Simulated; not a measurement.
LaN (WC-type structure)

The computed numbers are results of PBE, scalar-relativistic (no spin polarisation) in a plane-wave PAW code at 420 eV, Γ-centred 12×12×10 mesh, 0.05 eV Gaussian smearing; PAW files: the program's generated set soft_2.

```
La N
1.0
     3.56703    0.00000    0.00000
    -1.78352    3.08914    0.00000
     0.00000    0.00000    3.24760
La N
1 1
Direct
  0.00000 0.00000 0.00000
  0.66667 0.33333 0.50000
```

The start was a prototype's sites filled with these elements. The Crystallography Open Database lists the compound in space group Fm-3m (rock salt), so this is a trial structure.

The run above is the reference. The same cell was run again with other input settings; several of them aren't fit for production, so the rows show the settings' effect and aren't properties of the material.

```tsv
keys changed	outcome	ΔE (meV/atom)	P (GPa)	gap on the mesh (eV)	cell moment (μB)	largest force component (eV/Å)	SCF iterations	rough core-seconds	new warnings
none (reference)	converged	0.0	0.0	metal	–	0.000	–	–	–
basis.ecutwfc: 420 → "44.1 Ry"; scf.lower_state_search: "standard"	converged	-2.5	0.0	metal	–	0.000	6	6	–
hamiltonian.pseudopotentials: {"kind": "nc", "accuracy": "standard"}	converged	–	4.2	metal	–	0.000	8	6	cutoff below recommended
basis.xc_grid: 1; basis.ecutwfc: 420 → "450 eV"	converged	-1.7	0.0	metal	–	0.000	6	4	–
hamiltonian.hubbard: {"sites": [{"species": "La", "l": "f", "u_eff": 4.0}], "double_counting": "amf"}; scf.lower_state_search: "full"	converged	–	0.0	metal	–	0.000	10	100	filled band counts differ across k points
scf.algorithm: "density_mixing"	converged	0.0	0.0	metal	–	0.000	6	6	–
basis.xc_grid: 1; scf.initial_density.chi_scale: 0.3	converged	0.0	0.0	metal	–	0.000	8	5	–
```

These changes also left energy (to 0.1 meV/atom), pressure, gap, moment and forces as in the reference: scf.n_extra_bands: 32.

ΔE is the energy with the smearing extrapolated to zero. It is left out where the change alters the Hamiltonian or the spin treatment. The varied runs start from atomic densities (corrected by the program's trained start where that serves), with the default search for lower states unless a row changes it.

What happens with these changes: scf.convergence.dr2_threshold: 1e-08; scf.occupations.width: 0.05 → null; scf.occupations.method: "gaussian" → "tetrahedron_uncorrected"; basis.ecutwfc: 420 → "300 eV"?

outcome converged, ΔE (meV/atom) 146.8, P (GPa) 0.1, gap on the mesh (eV) metal, largest force component (eV/Å) 0.000, SCF iterations 7, rough core-seconds 3, new warnings band table not solved further; cutoff below recommended; stress scf threshold loose.

What happens with these changes: hamiltonian.xc: "pbe" → "revpbe"; hamiltonian.hubbard: {"sites": [{"species": "La", "l": "f", "u_eff": 3.0}], "double_counting": "amf"}?

outcome converged, P (GPa) 1.9, gap on the mesh (eV) metal, largest force component (eV/Å) 0.000, SCF iterations 8, rough core-seconds 7, new warnings filled band counts differ across k points.

Changing scf.algorithm only steers the path to self-consistency, so the energy stays within 0.5 meV/atom.

Other pseudopotential files need their own cutoff; where it is too low, pressure and moments show the cutoff and not the files.

Of the reference: No spin–orbit coupling, a notable omission for heavy elements.

Hardware used for the timed runs behind this: 2 threads of Arm Neoverse V2. The hosts were shared with other jobs. The program was a development build.
